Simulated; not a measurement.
This Zn5CdO6 structure is the end of a relaxation. The cell was found from a structure generator's guess, not taken from experiment.

Computed with an electronic-structure code, DFT PBE, scalar-relativistic, plane waves, PAW. Cutoff 420 eV, Γ-centred mesh, Gaussian smearing, no spin polarisation.

```cif
data_structure
_symmetry_space_group_name_H-M 'P 1'
_symmetry_Int_Tables_number 1
_cell_length_a 3.1066
_cell_length_b 3.1066
_cell_length_c 15.3265
_cell_angle_alpha 90.000
_cell_angle_beta 90.000
_cell_angle_gamma 120.000
_cell_volume 128.10
loop_
_atom_site_label
_atom_site_type_symbol
_atom_site_fract_x
_atom_site_fract_y
_atom_site_fract_z
_atom_site_occupancy
Zn1 Zn 0.00000 0.00000 0.00000 1
Zn2 Zn 0.33333 0.66667 0.83876 1
Zn3 Zn 0.66667 0.33333 0.67740 1
Zn4 Zn 0.33333 0.66667 0.32260 1
Zn5 Zn 0.66667 0.33333 0.16124 1
Cd1 Cd 0.00000 0.00000 0.50000 1
O1 O 0.66667 0.33333 0.91941 1
O2 O 0.00000 0.00000 0.75827 1
O3 O 0.33333 0.66667 0.59884 1
O4 O 0.66667 0.33333 0.40116 1
O5 O 0.00000 0.00000 0.24173 1
O6 O 0.33333 0.66667 0.08059 1
```

The zero of energy is the elements' standard structures at the same level (O₂ as a molecule); no fitted shifts are applied.

Problem. What space group does it have?

Solution. P-3m1 (No. 164), with Zn and Cd ordered on rock salt sites. Conventional cell: a = 3.107 Å, c = 15.327 Å. Around Zn on a site of symmetry -3m lie 6 O at 2.18 Å; around Zn on a site of symmetry 3m lie 6 O at 2.18 Å; around Cd lie 6 O at 2.35 Å; around O on its first site lie 6 Zn at 2.18 Å; 3 more sites not described.

Problem. How far does it lie from the elements in energy?

Solution. −1.208 eV/atom.

Problem. Is it a metal?

Solution. No, the gap on the 12×12×4 mesh is 0.36 eV.

The last run used a 12×12×4 mesh (in the run's order of axes) for its 12-atom cell and Gaussian smearing of 0.02 eV. Kohn–Sham gaps at this level usually fall short of measured ones. Small gaps are read on the mesh alone, and bands can cross between its points. Symmetry constrained the relaxation, so the result can be a saddle point. Another cell of Zn5CdO6 relaxed alike, in P-4m2, lies 128 meV/atom lower, so this cell isn't the stable form at this level.

Wall-clock times with 12 atoms in the input, where recorded: PBE single point (2 runs), 13 to 45 s each; PBE cell relaxation (3 runs), 1.8 to 10 min each. They ran on one thread of Intel Xeon at 2.5 GHz (Skylake/Cascade Lake). Launch command: `dft run input.yaml --threads 1 --pin off --max-ram 2560MiB --backend cpu --events-out ev --progress --plain --runs-dir out`. This isn't a like-for-like benchmark. The hosts were shared, so the times are rough. The program was a development build.
